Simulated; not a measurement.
Theory: DFT PBE, scalar-relativistic, plane waves, PAW. Settings: cutoff 420 eV, Γ-centred meshes spaced at most about 0.3 Å⁻¹, and about 0.25 Å⁻¹ or finer for metals (2π included), Gaussian smearing. Spin is collinear in cells that carry moments; the others ran without spin or lost their moments.

Temperature and zero-point effects are left out.

Question: Which of these relaxed structures of TiCuF4 is the lowest in energy?
1.
(parallel moments up to 0.8 μB)
```
CELL_PARAMETERS angstrom
3.56672 0.00000 0.00000
0.00000 3.56672 0.00000
0.00000 0.00000 5.35749
ATOMIC_POSITIONS crystal
Ti 0.00000 0.00000 0.00000
Cu 0.50000 0.50000 0.50000
F 0.00000 0.50000 0.77933
F 0.50000 0.00000 0.77933
F 0.00000 0.50000 0.22067
F 0.50000 0.00000 0.22067
```

2.
(no moments)
```
CELL_PARAMETERS angstrom
5.32746 0.00000 0.00000
0.00000 5.32746 0.00000
0.00000 0.00000 2.97536
ATOMIC_POSITIONS crystal
Ti 0.50000 0.50000 0.00000
Cu 0.00000 0.00000 0.00000
F 0.26451 0.26451 0.79217
F 0.73549 0.73549 0.79217
F 0.26451 0.73549 0.20783
F 0.73549 0.26451 0.20783
```

Answer: 2. The other, cell 1, lies 48 meV/atom higher. Forms: cell 2 P-42m; cell 1 P4/mmm. Counting F atoms around Cu and Ti (those within 1.25 times the shortest such distance or 1.15 times the sum of covalent radii; the shortest distance is added where it is long for a bond): cell 2 has Ti 4, Cu 4; cell 1 has Ti 8, Cu 8 from 2.3 Å. Both come from invented guesses. The lowest form computed isn't among them: it has Ti and Cu ordered on rutile sites, space group Cmmm (No. 65), 13.5 Å³/atom and lies 66 meV/atom below the best shown.

In such compounds of Cu and Ti a zero gap at this level may well be an artefact, since no Hubbard U is applied. The magnetic state reached may not be the lowest. Cells relaxed within their symmetry can be saddle points. Some candidate types were left out of the draw beforehand, so a known form may be missing.
